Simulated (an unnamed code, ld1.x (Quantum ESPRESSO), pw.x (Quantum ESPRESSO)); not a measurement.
**Equation-of-state test of one TM potential (Cd (Z = 48))**

- Element: cadmium (Cd)
- Generator: ld1.x (Quantum ESPRESSO) 7.5
- Type: norm-conserving Troullier–Martins (Kleinman–Bylander form)
- Functional: PBE
- Relativity: scalar-relativistic
- Frozen core: [Kr] 4d10
- Valence charge: 2
- Reference configuration: 5s2 5p0
- Partial waves: 5s (bound): rc 1.84 bohr; 5d channel at 0.2 Ry: rc 3.70 bohr; 5p (bound, empty): rc 3.65 bohr
- Local potential: the p channel
- Core correction: Bessel-smoothed model core, default radius (core density twice the valence density)

Atomic tests: cutoffs needed: 15 Ry and 45 Ry (the cutoffs (Ry, on a coarse ladder) from which the occupation-weighted sum of valence levels, in a spherical-Bessel basis at the reference potential, stays within 10 and 1 mRy of its value at 400 Ry); ghost test: no extra level below or beside the all-electron valence levels (s, d, p, f tested) (spherical-Bessel basis up to 400 Ry, 20 bohr box); largest excitation error: -222 meV (all-electron minus pseudo) for 5s0 5p1, out of 5 test configurations.

Crystal test: bcc Cd in pw.x 7.5, no spin, 13³ k-points, Fermi–Dirac smearing 0.01 Ry, cutoffs 55/220 Ry. The reference is all-electron LAPW (unnamed code) with the same functional, mesh and smearing; V0 and B0 come from Birch–Murnaghan fits to the pressures at five volumes. Errors are pseudo minus all-electron; Δ is the rms difference of the E(V) curves that follow from these fits, minima aligned, over ±6 % about the mean V0. Mesh and smearing are coarse, so the numbers serve the comparison and aren't converged zero-temperature values; the lattice is a test structure that the element need not adopt.

All-electron: a0 = 3.603 Å (V0 = 23.38 Å³/atom), B0 = 37.4 GPa.

Question: How far does the potential miss the all-electron equation of state?

Answer: mean pressure error (GPa): -4.33. The pressure does not cross zero within the volumes sampled, so no fit is given. The largest radius (3.70 bohr) exceeds half the bond length (2.95 bohr), so the spheres overlap, which is one possible source of error among others. This is a poor potential for the solid. The logarithmic derivative shows an extra or strongly shifted pseudo pole above the reference energy (s near 0.06 Ry).

```tsv
V (Å³/atom)	P all-electron (GPa)	P pseudo (GPa)
22.321	2.01	-3.37
22.909	0.82	-3.95
23.496	-0.18	-4.43
24.083	-1.00	-4.81
24.671	-1.68	-5.10
```

Question: At the middle volume, how do free energy and pressure move when the wave cutoff is lowered (ecutrho kept at four times it)?

Answer:

```tsv
cutoff (Ry)	shift of F (meV/atom)	shift of P (GPa)
25	+38.6	+0.12
33	+31.7	-0.18
44	+4.4	-0.26
```

Input at the middle volume:

```
&control
  calculation='scf', prefix='x', pseudo_dir='./', outdir='./tmp', tstress=.true., disk_io='low'
/
&system
  ibrav=0, nat=1, ntyp=1, ecutwfc=55, ecutrho=220, nbnd=8,
  occupations='smearing', smearing='fd', degauss=0.01
/
&electrons
  conv_thr=1e-09, mixing_beta=0.4, electron_maxstep=70
/
ATOMIC_SPECIES
Cd 1.0 Cd.UPF
CELL_PARAMETERS angstrom
  -1.80431066 1.80431066 1.80431066
  1.80431066 -1.80431066 1.80431066
  1.80431066 1.80431066 -1.80431066
ATOMIC_POSITIONS crystal
Cd 0.0000 0.0000 0.0000
K_POINTS automatic
13 13 13 0 0 0
```

```bash
pw.x < Cd.scf.in > Cd.scf.out
```

Lines of the output:

```
Message from routine setup:
     using ibrav=0 with symmetry is DISCOURAGED, use correct ibrav instead
     lattice parameter (alat)  =       5.9057  a.u.
     unit-cell volume          =     158.5589 (a.u.)^3
     number of electrons       =         2.00
     number of Kohn-Sham states=            8
     kinetic-energy cutoff     =      55.0000  Ry
     charge density cutoff     =     220.0000  Ry
     scf convergence threshold =      1.0E-09
     Exchange-correlation= PBE
     number of k points=    84  Fermi-Dirac smearing, width (Ry)=  0.0100
     iteration #  1     ecut=    55.00 Ry     beta= 0.40
     total energy              =     -11.41009831 Ry
     estimated scf accuracy    <       0.00332619 Ry
     iteration #  2     ecut=    55.00 Ry     beta= 0.40
     total energy              =     -11.41005371 Ry
     estimated scf accuracy    <       0.00089666 Ry
     iteration #  3     ecut=    55.00 Ry     beta= 0.40
     total energy              =     -11.41014716 Ry
     estimated scf accuracy    <       0.00001798 Ry
     iteration #  4     ecut=    55.00 Ry     beta= 0.40
     c_bands:  2 eigenvalues not converged
     total energy              =     -11.41014856 Ry
     estimated scf accuracy    <       0.00000614 Ry
     iteration #  5     ecut=    55.00 Ry     beta= 0.40
     total energy              =     -11.41014906 Ry
     estimated scf accuracy    <       0.00000024 Ry
     iteration #  6     ecut=    55.00 Ry     beta= 0.40
     total energy              =     -11.41014907 Ry
     estimated scf accuracy    <       0.00000001 Ry
     iteration #  7     ecut=    55.00 Ry     beta= 0.40
     total energy              =     -11.41014908 Ry
     estimated scf accuracy    <          1.2E-09 Ry
     iteration #  8     ecut=    55.00 Ry     beta= 0.40
     the Fermi energy is     2.8748 ev
!    total energy              =     -11.41014908 Ry
     estimated scf accuracy    <          4.1E-11 Ry
     smearing contrib. (-TS)   =      -0.00189515 Ry
     The total energy is F=E-TS. E is the sum of the following terms:
     one-electron contribution =       1.41147862 Ry
     hartree contribution      =       0.00194910 Ry
     xc contribution           =     -10.68701664 Ry
     ewald contribution        =      -2.13466500 Ry
     convergence has been achieved in   8 iterations
          total   stress  (Ry/bohr**3)                   (kbar)     P=      -44.29
```

The run at the middle volume (84 k-points, 8 iterations) took about 7.1 s on one core of a shared host (Neoverse-V2, 96 threads, 742 GiB, load 18).
